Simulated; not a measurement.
**LaF3 (P6_3/mmc): the equilibrium volume**

At what volume is LaF3 (P6_3/mmc) free of pressure? This structure was made by substitution into a known type, so it needn't be the compound's stable form.

Computed with an electronic-structure code (DFT PBE, scalar-relativistic, plane waves, PAW, unless a step's input says otherwise).

4 further runs of the same task are left out: 4 set aside as unsound or not needed.

**1. The structure to begin with**

It takes space group P6_3/mmc (No. 194, hexagonal). Conventional cell: a = 4.162 Å, b = 4.162 Å, c = 7.378 Å, α = 90.00°, β = 90.00°, γ = 120.00°. La (site symmetry -6m2) has 5 F at 2.36 to 2.40 Å as nearest neighbours. Around F (site symmetry -6m2) lie 3 La at 2.40 Å. F (site symmetry 3m) is surrounded by 1 La at 2.36 Å.

As a file:

```
CELL_PARAMETERS angstrom
4.16178 0.00000 0.00000
-2.08089 3.60421 0.00000
0.00000 0.00000 7.37843
ATOMIC_POSITIONS crystal
La 0.33333 0.66667 0.25000
La 0.66667 0.33333 0.75000
F 0.00000 0.00000 0.25000
F 0.00000 0.00000 0.75000
F 0.33333 0.66667 0.57000
F 0.66667 0.33333 0.07000
F 0.66667 0.33333 0.43000
F 0.33333 0.66667 0.93000
```

**2. The first run (PBE, 6×6×4 mesh)**

input.yaml reads:

```yaml
crystal:
  lattice:
    - [4.16177937, 0.0, 0.0]
    - [-2.08088969, 3.60420666, 0.0]
    - [0.0, 0.0, 7.37842949]
  atoms:
    - { symbol: La, position: [0.3333333333, 0.6666666667, 0.25] }
    - { symbol: La, position: [0.6666666667, 0.3333333333, 0.75] }
    - { symbol: F, position: [0.0, 0.0, 0.25] }
    - { symbol: F, position: [0.0, 0.0, 0.75] }
    - { symbol: F, position: [0.3333333333, 0.6666666667, 0.57] }
    - { symbol: F, position: [0.6666666667, 0.3333333333, 0.07] }
    - { symbol: F, position: [0.6666666667, 0.3333333333, 0.43] }
    - { symbol: F, position: [0.3333333333, 0.6666666667, 0.93] }
basis:
  ecutwfc: 420
kpoints:
  mp_grid: { grid: [6, 6, 4] }
hamiltonian:
  xc: pbe
scf:
  occupations: { method: gaussian, width: 0.1 }
output:
  forces: true
  stress: true
  eigenvalues: true
```

Command:

```console
$ dft run input.yaml --threads 8 --pin off --max-ram 14336MiB --backend cpu --events-out ev --progress --plain --runs-dir out
```

What it wrote, shortened:

```text
Warning: RAYON_NUM_THREADS=8 ignored (pool sized by the plan → 8); use --threads N
[...]
Pseudopotentials: kind: paw
Pseudopotential: La, paw, valence charge 11, recommended cutoff 420 eV (normal), La.paw
Pseudopotential: F, paw, valence charge 7, recommended cutoff 420 eV (normal), F.paw
Functional definition: PBE
[...]
Crystal: 8 atoms, lattice volume = 110.676 Å³
Basis set: ecut = 420 eV, 2143 PW (Γ), exchange–correlation on 60×60×100 points (8 copies of the dense FFT grid, shifted against one another)
Bands: 40, of which v1, the nominal top of the filled ones, is band 32 counted from 1 (31 counted from 0)
Symmetry: 24 space group operations
Space group: P63/mmc (ITA 194), of the structure as read, at distance tolerance 4.8e-5 Å
k-points: 21 of 144
[...]
SCF iter   1: F=—  HF=-17366.604808 eV  |F-HF|=—  |Δ(HF+E_count)|=         —  Δρ=1.83e-3  dr2=2.57e-3  ethr=1.77e-3  ⟨swp⟩=4.0  Hψ=3125  notcnv=0
[...]
SCF iter   7: F=-17366.606768 eV  HF=-17366.606768 eV  |F-HF|=1.59e-8  |Δ(HF+E_count)|=   1.87e-7  Δρ=3.21e-6  dr2=1.34e-8  ethr=1.56e-10  ⟨swp⟩=6.0  Hψ=3477  notcnv=0
[...]
SCF converged after 7 iterations
Free energy (F): -17366.606768 eV
[...]
E sigma→0 (E₀):  -17366.606768 eV
Fermi energy:    9.016921 eV
[...]
--- Forces (eV/Å), atoms counted from 1 ---
  atom   1  La    -0.00000000     0.00000000     0.00000000
  atom   2  La     0.00000000    -0.00000000     0.00000000
  atom   3  F      0.00000000    -0.00000000     0.00000000
  atom   4  F     -0.00000000     0.00000000     0.00000000
  atom   5  F      0.00000000    -0.00000000     0.63794819
  atom   6  F     -0.00000000     0.00000000     0.63794819
  atom   7  F     -0.00000000     0.00000000    -0.63794819
  atom   8  F      0.00000000    -0.00000000    -0.63794819
[...]
--- Stress (GPa, compression-positive) ---
        3.554647       0.000000       0.000000
        0.000000       3.554647       0.000000
        0.000000       0.000000       2.340786
  P = ⅓ Tr σ = 3.1500 GPa (31.500 kbar)
--- Band table (eV; the first three rows and the last of 21) ---
[...]
```

It took 0.9 s on 8 threads of Arm Neoverse V1, shared host; peak memory 0.56 GiB.

In short: volume 13.834 Å³/atom, pressure 3.15 GPa, mesh gap 6.04 eV.

**3. Full relaxation (PBE, 6×6×4 mesh)**

input.yaml, as its differences from that of step 2:

```diff
@@ -26 +26,6 @@
   eigenvalues: true
+relax:
+  adjacent_minimum: "off"
+  f_tol: 0.05
+  max_steps: 80
+  cell: { stress_tol: 0.5 }
```

Command:

```console
$ dft run input.yaml --threads 8 --pin off --max-ram 14336MiB --backend cpu --events-out ev --progress --plain --runs-dir out
```

What it wrote:

```text
Warning: RAYON_NUM_THREADS=8 ignored (pool sized by the plan → 8); use --threads N
Engine: dft, aarch64-unknown-linux-gnu
Pseudopotentials: kind: paw
Pseudopotential: La, paw, valence charge 11, recommended cutoff 420 eV (normal), La.paw
Pseudopotential: F, paw, valence charge 7, recommended cutoff 420 eV (normal), F.paw
Functional definition: PBE
  parameter kappa = 0.804
  parameter beta = 0.06672455060314922
  exchange = pbe_x(kappa = kappa, mu = beta*pi^2/3)
  correlation = pbe_c(beta = beta)
Crystal: 8 atoms, lattice volume = 110.676 Å³
Basis set: ecut = 420 eV, 2143 PW (Γ), exchange–correlation on 60×60×100 points (8 copies of the dense FFT grid, shifted against one another)
Bands: 40, of which v1, the nominal top of the filled ones, is band 32 counted from 1 (31 counted from 0)
Symmetry: 24 space group operations
Space group: P63/mmc (ITA 194), of the structure as read, at distance tolerance 4.8e-5 Å
k-points: 21 of 144
Non-local potential: La, projectors of the file, l = 0: 3, l = 1: 2, l = 2: 2, l = 3: 3
Non-local potential: F, projectors of the file, l = 0: 2, l = 1: 2, l = 2: 1
PAW form: soft (Blöchl's): semilocal exchange-correlation on the pseudo side does not see the compensation charge
PAW one-centre angular grid: La, 590 points (default); XC on 64 Gauss nodes
PAW one-centre angular grid: F, 110 points (default); XC on 64 Gauss nodes
Initial density: superposition of atomic densities (neutral atoms: chi_scale 0, normalization atom), corrected by the library's trained network
Initial wavefunctions: pseudopotential atomic-orbital guess
Functional: x = pbe(κ = 0.804, μ = 0.2195149727645171), c = pbe(β = 0.06672455060314922)
SCF iter   1: F=—  HF=-17366.604808 eV  |F-HF|=—  |Δ(HF+E_count)|=         —  Δρ=1.83e-3  dr2=2.57e-3  ethr=1.77e-3  ⟨swp⟩=4.0  Hψ=3125  notcnv=0
preconditioner: auto → Resta (q_TF=auto, 2.490 Å⁻¹)  ε∞=4.6  [insulator: Δε(μ)=6.029 eV  Ē_g=14.874 eV  σ=0.100 eV  W_gap=1.00  n_scr=34 (ndim 8)  ℏωp=28.2 eV  f_vac=0.054  D(μ)=0.00/eV (n_scr^D=0)  ε∞_Penn≈4.6]
SCF iter   2: F=—  HF=-17366.606050 eV  |F-HF|=—  |Δ(HF+E_count)|=   1.24e-3  Δρ=9.25e-4  dr2=4.28e-4  ethr=4.02e-6  ⟨swp⟩=2.0  Hψ=1668  notcnv=0
SCF iter   3: F=—  HF=-17366.606635 eV  |F-HF|=—  |Δ(HF+E_count)|=   5.85e-4  Δρ=4.00e-4  dr2=1.49e-4  ethr=6.68e-7  ⟨swp⟩=2.1  Hψ=1345  notcnv=0
SCF iter   4: F=—  HF=-17366.606803 eV  |F-HF|=—  |Δ(HF+E_count)|=   1.68e-4  Δρ=7.86e-5  dr2=5.84e-6  ethr=2.32e-7  ⟨swp⟩=2.0  Hψ=1380  notcnv=0
SCF iter   5: F=—  HF=-17366.606768 eV  |F-HF|=—  |Δ(HF+E_count)|=   3.53e-5  Δρ=4.35e-5  dr2=1.35e-6  ethr=9.12e-9  ⟨swp⟩=2.0  Hψ=1512  notcnv=0
SCF iter   6: F=—  HF=-17366.606768 eV  |F-HF|=—  |Δ(HF+E_count)|=   1.04e-7  Δρ=1.49e-5  dr2=1.52e-7  ethr=2.10e-9  ⟨swp⟩=2.0  Hψ=1457  notcnv=0
SCF iter   7: F=-17366.606768 eV  HF=-17366.606768 eV  |F-HF|=1.57e-8  |Δ(HF+E_count)|=   1.89e-7  Δρ=3.22e-6  dr2=1.34e-8  ethr=1.56e-10  ⟨swp⟩=6.0  Hψ=3478  notcnv=0
SCF 1 converged in 7 iterations: F = -17366.606768 eV  dr2 = 1.34e-8
relax step   1: F+E_penalty+E_count = -17366.60676834 eV  Δ(F+E_penalty+E_count) = +0.000e0 eV  max|allowed force component| = 6.379e-1 eV/Å  Δτ_max = 0.0000 Å  P = +3.150 GPa  Ω = 110.676 Å³  (7 SCF iters, dr2 threshold 1.00e-7 eV, accepted)
[... 15 lines left out ...]
relax step   2: F+E_penalty+E_count = -17366.48119629 eV  Δ(F+E_penalty+E_count) = +1.256e-1 eV  max|allowed force component| = 9.009e-1 eV/Å  Δτ_max = 0.1357 Å  P = -1.498 GPa  Ω = 113.611 Å³  energy of the carried Pulay correction = -1.135e-2 eV  (7 SCF iters, dr2 threshold 8.00e-7 eV, rejected (line search))
[... 14 lines left out ...]
relax step   3: F+E_penalty+E_count = -17366.69338855 eV  Δ(F+E_penalty+E_count) = -8.662e-2 eV  max|allowed force component| = 9.143e-2 eV/Å  Δτ_max = 0.0513 Å  P = -0.512 GPa  Ω = 113.193 Å³  energy of the carried Pulay correction = -9.750e-3 eV  (9 SCF iters, accepted)
[... 10 lines left out ...]
relax step   4: F+E_penalty+E_count = -17366.69879028 eV  Δ(F+E_penalty+E_count) = -5.402e-3 eV  max|allowed force component| = 2.983e-2 eV/Å  Δτ_max = 0.0080 Å  P = -0.048 GPa  Ω = 112.643 Å³  energy of the carried Pulay correction = -7.636e-3 eV  (5 SCF iters, dr2 threshold 8.00e-7 eV, accepted)
[... 9 lines left out ...]
relax step   5: F+E_penalty+E_count = -17366.70743098 eV  Δ(F+E_penalty+E_count) = -8.641e-3 eV  max|allowed force component| = 2.968e-2 eV/Å  Δτ_max = 0.0000 Å  P = +0.121 GPa  Ω = 112.643 Å³  stress off target by 2.70e-1 GPa  SCF on the basis re-selected at this cell (its energy is not comparable with the rows above)  (5 SCF iters)
basis re-selected at this cell: Δ(F+E_penalty+E_count) = -8.641e-3 eV, ΔP = +0.169 GPa vs the last step (what re-selecting the basis moved, of the pressure what is left beyond the Pulay correction that the steps carried, after the strain that the cell walked since its last selection, with what the two solves' SCF thresholds leave and, on support functions, any second-order correction that the steps lacked; it is no measure of the basis error at this ecutwfc). This SCF's stress stands 2.70e-1 GPa from its target on what of the cell is left free (relax.cell.stress_tol is 5.00e-1 GPa) and its largest allowed force component is 2.97e-2 eV/Å (relax.f_tol is 5.00e-2 eV/Å): within both
SCF converged after 5 iterations
Free energy (F): -17366.707431 eV
Harris-Foulkes:  -17366.707431 eV  (|F-HF|=3.43e-9)
Internal energy: -17366.707431 eV  (E = F + TS)
E sigma→0 (E₀):  -17366.707431 eV
Fermi energy:    8.775974 eV
--- Per-component energies (eV) ---
  E_band       = -185.254777
  E_kinetic    = 1621.906451
  E_local      = -3825.743719  (includes V_loc(G=0)·N_el)
  E_nonlocal   = 631.653248
  E_hartree    = 1411.510728
  E_xc         = -759.490257
  E_vxc        = -911.174310  (∫ρ·V_xc dr)
  E_paw        = -12036.506067  (= ΣΔE_a)
  E_vpaw       = -524.929278  (= ΣTr[D̂ρ^β])
  E_aug_tail   = 0.012316  (compensation charges beyond the density's cutoff)
  E_ewald      = -4410.050131
  E_smearing   = -0.000000  (= −TS)
  E_closure    = -0.000000  (closes the sum)
  Σ components = -17366.707431   (vs F -17366.707431, Δ=0.00e0)
--- Forces (eV/Å), atoms counted from 1 ---
  atom   1  La     0.00000000     0.00000000    -0.00000000
  atom   2  La     0.00000000    -0.00000000     0.00000000
  atom   3  F      0.00000000    -0.00000000     0.00000000
  atom   4  F     -0.00000000     0.00000000    -0.00000000
  atom   5  F      0.00000000    -0.00000000     0.02967884
  atom   6  F     -0.00000000     0.00000000     0.02967884
  atom   7  F     -0.00000000     0.00000000    -0.02967884
  atom   8  F      0.00000000    -0.00000000    -0.02967884
  max |Σ_I F_I| component: 2.08e-17 eV/Å
--- Stress (GPa, compression-positive) ---
        0.047056       0.000000      -0.000000
        0.000000       0.047056       0.000000
       -0.000000       0.000000       0.269903
  P = ⅓ Tr σ = 0.1213 GPa (1.213 kbar)
--- Band table (eV; the first three rows and the last of 21) ---
  k-point 0: bands = ["-23.1337", "-23.0518", "-14.6241", "-14.5939", "-14.3293", "-14.0692", "-13.7138", "-13.5531", "-6.6394", "-6.6394", "-6.6266", "-6.5673", "-6.5673", "-6.0615", "2.6867", "2.6867", "2.8661", "2.8661", "2.9996", "3.7593", "3.9569", "3.9569", "4.0407", "4.4185", "5.0079", "5.0079", "5.1702", "5.1702", "5.2222", "5.4915", "5.4915", "5.8676", "11.7804", "11.7804", "11.7903", "11.7903", "11.7986", "11.7986", "11.8392", "11.8436"]
[... 3 lines left out ...]
--- Relaxed structure (4 steps of the walk, 3 accepted, 1 SCFs on fresh bases) ---
  F+E_penalty+E_count = -17366.70743098 eV   max|allowed force component| = 2.968e-2 eV/Å   (the final SCF, on the basis selected at the relaxed cell)
  cell:  # Å, volume = 112.6427 Å³
    - [4.199381571228541, 2.912833381060536e-9, 0.0]
    - [-2.099690788136858, 3.6367711194117107, 0.0]
    - [0.0, 0.0, 7.375671695998331]
  atoms:
    - { symbol: La, position: [0.33333333333333326, 0.6666666666666666, 0.25000000000000006] }
    - { symbol: La, position: [0.6666666666666666, 0.3333333333333333, 0.7500000000000001] }
    - { symbol: F, position: [-5.586870433732177e-35, -2.1875204326028626e-34, 0.25000000000000006] }
    - { symbol: F, position: [1.0507755419355209e-34, 2.2654473687550516e-34, 0.7500000000000001] }
    - { symbol: F, position: [0.33333333333333326, 0.6666666666666666, 0.578034827744627] }
    - { symbol: F, position: [0.6666666666666666, 0.3333333333333333, 0.07803482774462706] }
    - { symbol: F, position: [0.6666666666666666, 0.3333333333333333, 0.421965172255373] }
    - { symbol: F, position: [0.33333333333333326, 0.6666666666666666, 0.9219651722553733] }
```

Run time: 4.8 s. Hardware: 8 threads of Arm Neoverse V1, shared host; peak memory 0.59 GiB.

The steps of the relaxation:

```
step  energy from step 1 (meV/atom)  largest force component (eV/Å)  pressure (GPa)  volume (Å³/atom)
   1                            0.0                           0.638            3.15            13.834
   2                           15.7                           0.901           -1.50            14.201
   3                          -10.8                           0.091           -0.51            14.149
   4                          -11.5                           0.030           -0.05            14.080
   5                          -12.6                           0.030            0.12            14.080
```

Step 1 is the start. Step 2 was tried and not accepted. Step 5 repeats the geometry before it on a plane-wave basis chosen anew for the final cell, which shifts the energy by -1.1 meV/atom. The run keeps the 24 symmetry operations that it found, so it can't reach a distortion that breaks them.

This gives: volume 14.080 Å³/atom, pressure 0.12 GPa, mesh gap 5.82 eV.

(Continued in part 2 of 2.)
